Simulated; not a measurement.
All numbers below come from an electronic-structure code, DFT PBE, scalar-relativistic, plane waves, PAW. All cells share a 420 eV cutoff and Γ-centred k meshes spaced at most about 0.3 Å⁻¹ (2π included). No spin polarisation in the final relaxations.

These are static total energies at zero pressure. All come from trial cells, and lower structures may exist.

Question: Order these relaxed structures of BeH2 by energy, lowest first, with the energy over the lowest of them.
1.

```
CELL_PARAMETERS angstrom
2.73859 -4.64609 0.00000
2.73859 4.64609 0.00000
0.00000 0.00000 5.05882
ATOMIC_POSITIONS crystal
Be 0.75000 0.25000 0.36051
Be 0.25000 0.75000 0.63949
Be 0.00000 0.00000 0.00000
Be 0.50000 0.50000 0.00000
H 0.00000 0.50000 0.50000
H 0.50000 0.00000 0.50000
H 0.87824 0.12176 0.20903
H 0.62176 0.37824 0.20903
H 0.12176 0.87824 0.79097
H 0.37824 0.62176 0.79097
H 0.25000 0.25000 0.00000
H 0.75000 0.75000 0.00000
```

2.

```
CELL_PARAMETERS angstrom
-2.01959 2.01959 3.03555
2.01959 -2.01959 3.03555
2.01959 2.01959 -3.03555
ATOMIC_POSITIONS crystal
Be 0.00000 0.00000 0.00000
Be 0.75000 0.25000 0.50000
H 0.70881 0.12500 0.08381
H 0.37500 0.29119 0.41619
H 0.04119 0.62500 0.91619
H 0.87500 0.95881 0.58381
```

Answer: 2 (0 meV/atom), 1 (310 meV/atom). Forms: 2 I-42d; 1 Cmme. Counting H atoms around Be (those within 1.25 times the shortest such distance or 1.15 times the sum of covalent radii; a plus sign parts nearer from farther groups; a slash parts the counts of unlike sites): cell 2 has Be 4; cell 1 has Be 2+2/4.

With hydrogen, zero-point motion can shift such differences by 10 meV/atom or more. With atoms moved at random, I-42d came back. Other cells relaxed within their symmetry can be saddle points. The part of the Crystallography Open Database at hand lists BeH2 in space group No. 72, which no cell shown has. Some types were kept out of the candidates beforehand, so the set may lack a known form.

Time and hardware: of two of the runs behind this (PBE cell relaxation; inputs of 6 to 12 atoms), the shorter took 12 s of wall time and the longer 27 s, on one thread of Arm Neoverse V1. Launch command: `dft run input.yaml --threads 1 --pin off --max-ram 2560MiB --backend cpu --events-out ev --progress --plain --runs-dir out`. The hosts were shared with other jobs. The program was a development build.
